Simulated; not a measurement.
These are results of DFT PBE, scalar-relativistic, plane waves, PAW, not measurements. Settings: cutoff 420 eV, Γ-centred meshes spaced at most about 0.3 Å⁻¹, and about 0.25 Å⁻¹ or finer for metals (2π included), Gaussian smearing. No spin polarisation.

These are static total energies at zero pressure.

Compare these two cells of As3Ru, each relaxed at this level.

A.

```
CELL_PARAMETERS angstrom
4.19066 -5.57720 0.00000
4.19066 5.57720 0.00000
0.00000 0.00000 4.01329
ATOMIC_POSITIONS crystal
As 0.23959 0.76041 0.25000
As 0.76041 0.23959 0.75000
As 0.20727 0.40198 0.25000
As 0.79273 0.59802 0.75000
As 0.40198 0.20727 0.75000
As 0.59802 0.79273 0.25000
Ru 0.58183 0.41818 0.25000
Ru 0.41818 0.58183 0.75000
```

B.

```
CELL_PARAMETERS angstrom
6.53280 0.00000 0.00000
-3.26640 5.65757 0.00000
0.00000 0.00000 4.14951
ATOMIC_POSITIONS crystal
As 0.80256 0.60512 0.25000
As 0.19744 0.80256 0.75000
As 0.39488 0.19744 0.25000
As 0.19744 0.39488 0.75000
As 0.80256 0.19744 0.25000
As 0.60512 0.80256 0.75000
Ru 0.33333 0.66667 0.25000
Ru 0.66667 0.33333 0.75000
```

Question: Which is lower in energy, and by how much?

Answer: A is lower, by 291 meV/atom. A has space group Cmcm (No. 63), 23.4 Å³/atom and no gap on its mesh; B has space group P6_3/mmc (No. 194), 19.2 Å³/atom and no gap. Counting As atoms around Ru (those within 1.25 times the shortest such distance or 1.15 times the sum of covalent radii), A has Ru 8 and B has Ru 6. A holds As–As units of three or more atoms (shortest 2.45 Å); in B the shortest As–As distance is 2.66 Å, near bonding range too. In A, As on a site of symmetry m2m is surrounded by 2 As at 2.45 Å and 2 Ru at 2.83 Å; around As on a site of symmetry m lie 1 As at 2.45 Å and 3 Ru at 2.58–2.60 Å; Ru is surrounded by 6 As at 2.58–2.60 Å, 2 Ru at 2.71 Å and 2 As at 2.83 Å. In B, around As lie 2 Ru at 2.58 Å, 2 As at 2.66 Å, 4 As at 3.05 Å and 2 Ru at 3.28 Å; Ru has 6 As at 2.58 Å and 6 As at 3.28 Å. Both come from invented guesses.

No dispersion correction is applied, so the spacing and binding between layers, chains or molecules are poorly described (Cmcm), and this can change margins and order among such cells. Cells relaxed within their symmetry can be saddle points.
